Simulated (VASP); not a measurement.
# SnS: single point with r2SCAN

Crystal: SnS.

```
Sn S
1.0
     0.00000    3.24013    3.24013
     3.24013    0.00000    3.24013
     3.24013    3.24013    0.00000
Sn S
1 1
Direct
  0.00000 0.00000 0.00000
  0.25000 0.25000 0.25000
```

The cell was built by a generator and needn't be a form met in nature.

```
Program                : VASP 6.6.1
Task                   : single point
Functional             : r2SCAN
Potentials or basis    : VASP PAW PBE potentials, release 64 (Sn_d, S)
Cutoff                 : 520 eV
k mesh                 : 6 × 6 × 6
Occupations            : gaussian, width 0.01 eV
Spin                   : no spin polarisation
Dipole correction      : no
Further INCAR settings : ALGO = Normal; EDIFF = 1e-07; NBANDS = 17
```

```yaml
Pressure: 0.0 GPa
Band_gap_on_the_k_mesh: 0.30 eV, indirect (least direct gap 0.77 eV)
```

Levels at points of the mesh, in eV from the valence-band top:
```csv
k point,band 8,band 9,band 10,band 11,band 12,band 13
"(0.00, 0.00, 0.00)",-2.56,-2.56,-2.56,2.04,2.04,2.04
"(0.50, 0.00, 0.00)",-3.06,-3.06,-1.98,2.77,2.77,3.53
"(0.50, 0.50, 0.00)",-3.77,-3.77,-0.47,0.30,4.95,4.95
```

Run time: 58 s on 1 thread of Intel(R) Xeon(R) Platinum 8488C (Sapphire Rapids), with other jobs on the host, peak memory 0.22 GiB.

Caveat: the PAW data sets were made with another functional, which shifts forces and pressure a little; spin-orbit coupling is left out, which moves the levels of the heavy elements. A k mesh can miss the band edges.
